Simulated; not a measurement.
**(10−10) slab of wurtzite ZnO, 9.3 Å thick as cut, bare faces**

PAW, plane waves, no spin–orbit coupling unless named; atoms relaxed with PBEsol, the curve by HSE06. The curve holds the local part of the PAW potentials, so its shape inside matter depends on the files.

```
Zn O
1.0
     0.00000    0.00000    5.21452
     3.22992    0.00000    0.00000
     0.00000   22.32399    0.00000
Zn O
8 8
Direct
  0.53565 0.50086 0.30803
  0.49756 0.00043 0.42034
  0.49237 0.49954 0.54425
  0.49690 0.99933 0.67264
  0.99699 0.00042 0.32775
  0.99232 0.50020 0.45610
  0.99757 0.99937 0.58003
  0.03557 0.49924 0.69232
  0.37410 0.00078 0.33436
  0.37159 0.50041 0.45975
  0.37359 0.99953 0.58515
  0.38122 0.49933 0.70926
  0.88134 0.50042 0.29112
  0.87359 0.00019 0.41523
  0.87163 0.49940 0.54061
  0.87400 0.99926 0.66601
```

Planar mean of the electrostatic potential energy along the normal, from the vacuum level:

```
z (Å)  v (eV)
 0.00    0.00
 0.30    0.00
 0.74    0.00
 1.04    0.00
 1.34    0.00
 1.64    0.00
 2.08    0.00
 2.38    0.00
 2.68    0.00
 3.13    0.00
 3.42    0.00
 3.72    0.00
 4.17   -0.01
 4.46   -0.02
 4.76   -0.06
 5.06   -0.15
 5.51   -0.62
 5.80   -1.69
 6.10   -5.35
 6.55  -11.91
 6.85  -14.54
 7.14  -15.55
 7.44  -14.51
 7.89   -7.88
 8.19   -3.83
 8.48   -3.42
 8.93   -8.69
 9.23  -11.88
 9.52  -13.27
 9.82  -13.69
10.27  -12.41
10.57   -9.49
10.86   -5.39
11.31   -3.84
11.61   -7.36
11.91  -11.09
12.35  -13.47
12.65  -13.59
12.95  -12.86
13.25  -10.62
13.69   -4.69
13.99   -3.21
14.29   -5.45
14.73  -12.62
15.03  -15.34
15.33  -15.42
15.63  -13.48
16.07   -7.79
16.37   -3.30
16.67   -1.04
17.12   -0.24
17.41   -0.09
17.71   -0.04
18.01   -0.01
18.45    0.00
18.75    0.00
19.05    0.00
19.50    0.00
19.79    0.00
20.09    0.00
20.54    0.00
20.84    0.00
21.13    0.00
21.43    0.00
21.88    0.00
22.18    0.00
```

Question: How far below the vacuum level do the top filled and the lowest empty level lie, by each functional?

Answer: PBEsol: 5.83 and 4.96 eV (gap 0.87 eV, a 4×6×1 mesh); HSE06: 6.80 and 4.28 eV (gap 2.51 eV, a 3×4×1 mesh). Either level can be a surface state and not a band edge of the crystal.

Wall time of the runs: PBEsol single point (4 atoms), 2 s on one NVIDIA GB300 GPU, with 8 threads; PBEsol relaxation (16 atoms), 47 s on 7 threads; HSE06 single point (2 runs, 4 to 16 atoms), 72 s to 2.2 min each on 7 to 8 threads, plus one NVIDIA GB300 GPU for one of the runs. They ran on 7 to 8 threads of Arm Neoverse V2, plus one NVIDIA GB300 GPU for 2 of the runs. The times give a sense of scale, and aren't a controlled comparison. The hosts were shared, and the program was a development build.
